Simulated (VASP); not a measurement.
Wanted: the native input for a VASP 6.6.1 run.

```yaml
Task: single point
Functional: PBE
Potentials_or_basis: VASP PAW PBE potentials, release 64 (Hf_pv, B)
Cutoff: 520 eV
k_mesh: 9 × 9 × 9
Occupations: gaussian, width 0.1 eV
Spin: no spin polarisation
Dipole_correction: no
Further_INCAR_settings: ALGO = Normal; EDIFF = 1e-07; NBANDS = 29
```

The structure of HfB3 lies in POSCAR:

```
HfB3
1.0
    2.6500952043      1.5300331796      3.3332481497
   -2.6500952043      1.5300331796      3.3332481497
    0.0000000000     -3.0600663591      3.3332481497
Hf B
2 6
Direct
    0.5000000000      0.5000000000      0.5000000000
    0.0000000000      0.0000000000      0.0000000000
    0.9335259769      0.5664740231      0.7500000000
    0.7500000000      0.9335259769      0.5664740231
    0.5664740231      0.7500000000      0.9335259769
    0.0664740231      0.4335259769      0.2500000000
    0.2500000000      0.0664740231      0.4335259769
    0.4335259769      0.2500000000      0.0664740231
```

The cell was built by a generator and needn't be a form met in nature.

These files were run (other wordings do the same):

INCAR

```
PREC     = Accurate       # precision mode
ENCUT    = 520            # plane-wave cutoff, eV
EDIFF    = 1E-7           # SCF threshold, eV
ISMEAR   = 0              # smearing method
SIGMA    = 0.1            # smearing width, eV
LREAL    = False          # projectors in reciprocal space
LASPH    = True           # aspherical terms in the spheres
NELM     = 80             # most SCF steps
ALGO     = Normal         # electronic algorithm
ISIF     = 2              # what is computed and relaxed
LWAVE    = False          # write WAVECAR
LCHARG   = False          # write CHGCAR
GGA      = PE             # functional
NBANDS   = 29             # bands
```

KPOINTS

```
Automatic mesh
0
Gamma
  9 9 9
```

Potentials or basis: VASP PAW PBE potentials, release 64 (Hf_pv, B).

Command:

```sh
$ cat potpaw_PBE.64/Hf_pv/POTCAR potpaw_PBE.64/B/POTCAR > POTCAR
$ mpirun -np 1 vasp_std > vasp.out
```

It gave:

The pressure is 0.0 GPa, the largest force is 0.004 eV/Å and the band gap on the k mesh is none (metal or under the smearing width).

It took 3.4 min on 1 thread of AMD EPYC 7R13 Processor (Zen 3), on a shared host, peak memory 0.26 GiB.
